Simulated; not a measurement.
Phonon spectrum of TaSeS

Theory: DFT PBE+D3(BJ), scalar-relativistic, plane waves, PAW. Cutoff 420 eV, 12×12×4 k-points (Γ-centred), Fermi-Dirac smearing of 0.15 eV. No spin polarisation. Phonons by linear response, acoustic sum rule imposed.

The cell, relaxed at this level:
```yaml
crystal:
  lattice:
    - [3.39071, 0.00000, 0.00000]
    - [-1.69536, 2.93644, 0.00000]
    - [0.00000, 0.00000, 11.95161]
  atoms:
    - { symbol: Ta, position: [0.00000, 0.00000, 0.73731] }
    - { symbol: Ta, position: [0.00000, 0.00000, 0.26269] }
    - { symbol: Se, position: [0.66667, 0.33333, 0.87985] }
    - { symbol: Se, position: [0.33333, 0.66667, 0.12015] }
    - { symbol: S, position: [0.33333, 0.66667, 0.61186] }
    - { symbol: S, position: [0.66667, 0.33333, 0.38814] }
```

The cell was found from a structure generator's guess, not taken from experiment. In a metal, frequencies and elastic constants depend on the k mesh and the smearing, soft modes and shear constants most. Spin–orbit coupling is left out, which matters for heavy elements. The q mesh is coarse, so values between its points are rough.

Force constants from linear response on a 3×3×1 q mesh.

(1) Is the structure dynamically stable on the q mesh?

(2) Give the frequencies (cm⁻¹) at the zone-boundary points of high symmetry (interpolated where a point lies off the q mesh).

## Answers

(1) Yes, on this mesh: no mode is imaginary. Between the mesh points the interpolation dips to 41i cm⁻¹.

(2)
```json
{"point": "M", "q": "0.500 0.000 0.000", "frequencies": "41i 28i 82 86 90 93 164 164 210 213 219 224 266 266 319 320 325 332"}
{"point": "K", "q": "0.333 0.333 0.000", "frequencies": "67 67 83 83 92 94 194 194 204 206 212 212 299 299 308 308 322 322"}
{"point": "A", "q": "0.000 0.000 0.500", "frequencies": "16 16 23 23 25 41 148 148 148 148 243 243 244 244 246 253 354 365"}
{"point": "L", "q": "0.500 0.000 0.500", "frequencies": "35i 34i 84 88 88 91 164 165 210 212 219 224 266 266 319 320 325 332"}
{"point": "H", "q": "0.333 0.333 0.500", "frequencies": "66 66 85 85 91 95 194 194 204 206 212 212 299 299 308 308 322 322"}
```

Time and hardware: the PBE+D3(BJ) phonon run behind this needed 12 min (wall time) on 4 threads of Arm Neoverse V1, with a peak memory of 3.6 GiB. Command: `dft run input.yaml --threads 4 --pin off --max-ram 8192MiB --backend cpu --events-out ev --progress --plain --runs-dir out`. The host was shared, so the time is rough. The program was a development build.
